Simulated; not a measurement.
Crystal: CsO, rock salt type, 2 atoms in the cell.

Level of theory: r²SCAN, all-electron LAPW, point nucleus.

k-mesh 10×10×10 Γ-centred; Fermi–Dirac smearing of 0.1 eV; no spin polarisation; no spin–orbit coupling.

The fit to the energies gives V₀ = 25.736 Å³/atom (a₀ = 5.905 Å), B₀ = 22.7 GPa, B₀′ = 5.76.

What pressure does the program print at V = 24.506 Å³/atom, and how far above the lowest computed point (V = 26.104 Å³/atom) does the energy lie?

1.28 GPa and 4.29 meV/atom. All points:

```tsv
V (Å³/atom)	a (Å)	E − E(min) (meV/atom)	P (GPa)
24.506	5.8092	4.29	1.28
25.305	5.8717	0.17	0.40
26.104	5.9329	0.00	-0.31
26.903	5.9928	3.03	-0.89
27.702	6.0516	8.65	-1.35
```

This cubic structure is a model: it isn't the usual form of the substance at ambient conditions, and such phases are metastable or hypothetical. Spin polarisation is left out, and a magnetic state may lie lower.
